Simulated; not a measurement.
These are results of DFT PBE, scalar-relativistic, plane waves, PAW, and for the lanthanide a 4f-in-core norm-conserving potential, in the program, not measurements. All cells share a 690 eV cutoff and Γ-centred k meshes spaced at most about 0.3 Å⁻¹ (about 0.25 or finer for metals, 2π included). No spin polarisation.

These are static total energies at zero pressure.

Task: Which of these relaxed structures of HoGeF4 is the lowest in energy?
1.

```cif
data_structure
_symmetry_space_group_name_H-M 'P4/mmm'
_symmetry_Int_Tables_number 123
_cell_length_a 3.9851
_cell_length_b 3.9851
_cell_length_c 5.7625
_cell_angle_alpha 90.000
_cell_angle_beta 90.000
_cell_angle_gamma 90.000
_cell_volume 91.52
loop_
_atom_site_label
_atom_site_type_symbol
_atom_site_symmetry_multiplicity
_atom_site_Wyckoff_symbol
_atom_site_fract_x
_atom_site_fract_y
_atom_site_fract_z
_atom_site_occupancy
Ho1 Ho 1 b 0.00000 0.00000 0.50000 1
Ge1 Ge 1 a 0.00000 0.00000 0.00000 1
F1 F 4 i 0.00000 0.50000 0.71969 1
```

2.

```cif
data_structure
_symmetry_space_group_name_H-M 'P4/mmm'
_symmetry_Int_Tables_number 123
_cell_length_a 3.4377
_cell_length_b 3.4377
_cell_length_c 8.6886
_cell_angle_alpha 90.000
_cell_angle_beta 90.000
_cell_angle_gamma 90.000
_cell_volume 102.68
loop_
_atom_site_label
_atom_site_type_symbol
_atom_site_symmetry_multiplicity
_atom_site_Wyckoff_symbol
_atom_site_fract_x
_atom_site_fract_y
_atom_site_fract_z
_atom_site_occupancy
Ho1 Ho 1 b 0.00000 0.00000 0.50000 1
Ge1 Ge 1 a 0.00000 0.00000 0.00000 1
F1 F 2 h 0.50000 0.50000 0.86661 1
F2 F 2 g 0.00000 0.00000 0.72848 1
```

3.

```cif
data_structure
_symmetry_space_group_name_H-M 'Cmmm'
_symmetry_Int_Tables_number 65
_cell_length_a 7.6188
_cell_length_b 11.1804
_cell_length_c 3.4493
_cell_angle_alpha 90.000
_cell_angle_beta 90.000
_cell_angle_gamma 90.000
_cell_volume 293.81
loop_
_atom_site_label
_atom_site_type_symbol
_atom_site_symmetry_multiplicity
_atom_site_Wyckoff_symbol
_atom_site_fract_x
_atom_site_fract_y
_atom_site_fract_z
_atom_site_occupancy
Ho1 Ho 2 c 0.50000 0.00000 0.50000 1
Ge1 Ge 2 a 0.00000 0.00000 0.00000 1
F1 F 4 h 0.21453 0.00000 0.50000 1
F2 F 4 i 0.50000 0.88160 0.00000 1
```

Result: 3. The next of these, cell 1, lies 143 meV/atom higher. Forms: cell 3 Cmmm; cell 1 P4/mmm; cell 2 P4/mmm. Counting F atoms around Ge and Ho (those within 1.25 times the shortest such distance or 1.15 times the sum of covalent radii, 1.27 where that leaves under three; a plus sign parts nearer from farther groups; the shortest distance is added where it exceeds 1.18 times the sum of covalent radii): cell 3 has Ho 6, Ge 4 from 2.4 Å; cell 1 has Ho 8, Ge 8 from 2.6 Å; cell 2 has Ho 2, Ge 2+8 from 2.4 Å. All come from invented guesses.

No dispersion correction is applied, so the spacing and binding between layers, chains or molecules are poorly described (Cmmm), and this can change margins and order among such cells. In Cmmm, P4/mmm at 15.3 Å³/atom, P4/mmm at 17.1 Å³/atom an odd number of valence electrons (the lanthanide is held trivalent, its 4f shell in the core) allows no gap without spin; another valence of the lanthanide, a larger cell or a magnetic state could open one. A magnetic state wasn't ruled out in cells without spin, among them Cmmm, P4/mmm at 15.3 Å³/atom, P4/mmm at 17.1 Å³/atom. Cells relaxed within their symmetry can be saddle points. Some types were kept out of the candidates beforehand, so the set may lack a known form.

The lanthanide is trivalent by construction, without f bands, f moments or other valences.
